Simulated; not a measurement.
ZrSnO4 on the sites of tetragonal HfO2 (relaxed group P2_1/m) (it has left that coordination) at its r2SCAN geometry, run in a plane-wave code at 2 levels of theory. No spin polarisation. The prototype was imposed, so other structures may be more stable.

The HSE06 input:
```yaml
crystal:
  lattice:
    - [5.4206471463, 0.0, -0.5451961224]
    - [0.0, 3.4801819684, 0.0]
    - [-0.7489728813, 0.0, 7.5010608938]
  atoms:
    - { symbol: Zr, position: [0.2628386889, 0.25, 0.0895430682] }
    - { symbol: Zr, position: [0.7371613111, 0.75, 0.9104569318] }
    - { symbol: O, position: [0.4339928867, 0.25, 0.8650116946] }
    - { symbol: O, position: [0.5660071133, 0.75, 0.1349883054] }
    - { symbol: O, position: [0.0776547029, 0.75, 0.1170294784] }
    - { symbol: O, position: [0.9223452971, 0.25, 0.8829705216] }
    - { symbol: Sn, position: [0.2676463381, 0.25, 0.5907683441] }
    - { symbol: Sn, position: [0.7323536619, 0.75, 0.4092316559] }
    - { symbol: O, position: [0.4289192756, 0.25, 0.3695849706] }
    - { symbol: O, position: [0.5710807244, 0.75, 0.6304150294] }
    - { symbol: O, position: [0.0832691721, 0.75, 0.6197046514] }
    - { symbol: O, position: [0.9167308279, 0.25, 0.3802953486] }
kpoints:
  mp_grid: { grid: [4, 4, 2] }
  band_path:
    path:
      - [0.0, 0.0, 0.0]
      - [0.0, 0.5, 0.0]
      - [0.0, 0.5, 0.5]
      - [0.0, 0.0, 0.5]
      - [-0.5, 0.0, 0.5]
      - [-0.5, 0.5, 0.5]
      - [-0.5, 0.5, 0.0]
      - [-0.5, 0.0, 0.0]
      - [0.0, 0.276042, -0.5]
    npoints: 1
hamiltonian:
  xc: hse06
scf:
  occupations: { method: fixed }
  n_extra_bands: 7
output:
  forces: true
  stress: true
  eigenvalues: true
```

Main results, then, where recorded, the levels near the gap in eV from the Fermi energy (columns number the bands from 0), one row a point of the path (Γ, Z, D, B, A, E, C₂, Y₂, D–B (0.45)):
```
Crystal: 12 atoms, lattice volume = 140.085 Å³
Symmetry: 4 space group operations
Space group: P21/m (ITA 11)
```
```
Basis set: ecut = 420 eV, 2719 PW (Γ)
k-points: 18 of 32
SCF 1 stopped early in 3 iterations: F = -24964.945516 eV  dr2 = 6.64e-4
Exchange kernel: α = 0.2500, screened, ω = 0.2079 Å⁻¹, Wigner–Seitz truncation, v(0) = 1030.0791 eV·Å³, q-mesh 4×4×2
SCF 2 stopped early in 7 iterations: F = -24976.660011 eV  dr2 = 1.10e-5
hybrid outer 1: dexx = +6.602e-2 eV, tail = 2.52e-4 eV
SCF 3 converged in 7 iterations: F = -24976.658411 eV  dr2 = 1.94e-9
hybrid outer 2: dexx = +6.167e-6 eV, tail = 1.61e-7 eV, Δε = 2.52e-3 eV, ΔF = 6.12e-3 eV/Å
SCF 4 converged in 2 iterations: F = -24976.658409 eV  dr2 = 1.40e-9
hybrid outer 3: dexx = +5.620e-9 eV, tail = 3.16e-9 eV, Δε = 7.17e-5 eV, ΔF = 1.42e-4 eV/Å
Free energy (F): -24976.658409 eV
Fermi energy:    8.966113 eV
--- Forces (eV/Å), atoms counted from 1 ---
  atom   1  Zr    -0.07210      0.00000      0.01331
  atom   2  Zr      0.07210      0.00000    -0.01331
  atom   3  O       0.01305      0.00000      0.02567
  atom   4  O     -0.01305      0.00000    -0.02567
  atom   5  O       0.08455      0.00000    -0.19074
  atom   6  O     -0.08455      0.00000      0.19074
  atom   7  Sn    -0.04395      0.00000    -0.02298
  atom   8  Sn      0.04395      0.00000      0.02298
  atom   9  O     -0.07948      0.00000      0.04507
  atom  10  O       0.07948      0.00000    -0.04507
  atom  11  O       0.14403      0.00000    -0.12531
  atom  12  O     -0.14403      0.00000      0.12531
--- Stress (GPa, compression-positive) ---
       -1.913691       0.000000      -0.147354
        0.000000      -2.498275       0.000000
       -0.147354       0.000000      -2.195535
  P = ⅓ Tr σ = -2.2025 GPa (-22.025 kbar)
```
```tsv
band_45	band_46	band_47	band_48	band_49	band_50	band_51	band_52
-0.695	-0.514	-0.346	-0.113	-0.048	4.345	5.597	6.233
-0.698	-0.275	-0.275	-0.149	-0.149	6.528	6.528	7.067
-0.570	-0.446	-0.446	-0.117	-0.117	6.019	6.019	7.055
-0.795	-0.747	-0.461	-0.295	-0.074	4.767	6.112	6.393
-1.084	-0.875	-0.508	-0.256	-0.125	5.575	5.797	6.833
-0.801	-0.722	-0.722	-0.208	-0.208	6.501	6.501	6.926
-1.198	-0.619	-0.619	-0.283	-0.283	6.658	6.658	6.841
-0.774	-0.666	-0.645	-0.336	-0.178	5.801	6.223	6.823
-0.520	-0.305	-0.295	-0.128	0.000	5.572	6.312	6.823
```

HSE06 gives an indirect gap of 4.34 eV, from D–B (0.45 of the way from D) to Γ; the least direct gap is 4.39 eV at Γ.

Task: Another run on the same cell gave
```
Basis set: ecut = 420 eV, 2719 PW (Γ)
k-points: 18 of 32
SCF 1 stopped early in 3 iterations: F = -24964.944326 eV  dr2 = 6.65e-4
SCF 2 stopped early in 7 iterations: F = -24975.352496 eV  dr2 = 1.83e-5
hybrid outer 1: dexx = +8.750e-2 eV, tail = 2.79e-4 eV
SCF 3 converged in 7 iterations: F = -24975.351272 eV  dr2 = 1.35e-9
hybrid outer 2: dexx = +8.737e-6 eV, tail = 1.47e-7 eV, Δε = 2.69e-3 eV, ΔF = 6.45e-3 eV/Å
SCF 4 converged in 2 iterations: F = -24975.351271 eV  dr2 = 1.45e-9
hybrid outer 3: dexx = +6.919e-9 eV, tail = 3.36e-9 eV, Δε = 6.93e-5 eV, ΔF = 1.70e-4 eV/Å
Free energy (F): -24975.351271 eV
Fermi energy:    8.571931 eV
--- Forces (eV/Å), atoms counted from 1 ---
  atom   1  Zr    -0.06950      0.00000      0.02108
  atom   2  Zr      0.06950      0.00000    -0.02108
  atom   3  O       0.01249      0.00000      0.01718
  atom   4  O     -0.01249      0.00000    -0.01718
  atom   5  O       0.08183      0.00000    -0.18229
  atom   6  O     -0.08183      0.00000      0.18229
  atom   7  Sn    -0.04487      0.00000    -0.02180
  atom   8  Sn      0.04487      0.00000      0.02180
  atom   9  O     -0.08015      0.00000      0.05328
  atom  10  O       0.08015      0.00000    -0.05328
  atom  11  O       0.14515      0.00000    -0.12345
  atom  12  O     -0.14515      0.00000      0.12345
--- Stress (GPa, compression-positive) ---
       -1.923995       0.000000      -0.107533
        0.000000      -2.495384       0.000000
       -0.107533       0.000000      -2.256106
  P = ⅓ Tr σ = -2.2252 GPa (-22.252 kbar)
```
```tsv
band_45	band_46	band_47	band_48	band_49	band_50	band_51	band_52
-0.697	-0.511	-0.343	-0.110	-0.049	5.078	6.358	7.006
-0.701	-0.276	-0.276	-0.149	-0.149	7.301	7.301	7.844
-0.575	-0.451	-0.451	-0.117	-0.117	6.785	6.785	7.830
-0.799	-0.750	-0.465	-0.289	-0.075	5.512	6.879	7.169
-1.087	-0.877	-0.508	-0.256	-0.124	6.334	6.563	7.610
-0.802	-0.728	-0.728	-0.211	-0.211	7.273	7.273	7.700
-1.204	-0.622	-0.622	-0.286	-0.286	7.433	7.433	7.613
-0.772	-0.670	-0.649	-0.334	-0.178	6.565	6.991	7.601
-0.520	-0.305	-0.291	-0.130	0.000	6.334	7.081	7.598
```
Which level of theory gave it?

Result: It is PBE0, judged by the exchange loop and the size of the gap (a near hybrid could fit too), on 4×4×2; the blocks that differ from the first input, but for the band path:
```yaml
hamiltonian:
  xc: pbe0
```
The PBE0 gap is indirect, 5.08 eV (D–B (0.50 of the way from D) to Γ), below the direct gap of 5.13 eV at Γ. The mean pressure at these positions is -2.2 GPa, compression counted positive. The stress of a hybrid is loosely converged here.

Totals of different functionals can't be compared.

Spin-orbit coupling is left out.

The meshes of the hybrids are coarse, so their gaps aren't converged to the digits shown.

Wall time of the runs with 12 atoms in the input: PBE band structure, 8.5 s; r2SCAN relaxation, 42 s; PBE0 single point, 55 s; HSE06 single point, 81 s; PBE relaxation, 2.8 min. They ran on one NVIDIA H100 GPU, with 2 threads of AMD EPYC 7R13 (Zen 3). Each time covers all that its run computed. The hosts were shared with other jobs. The program was a development build.
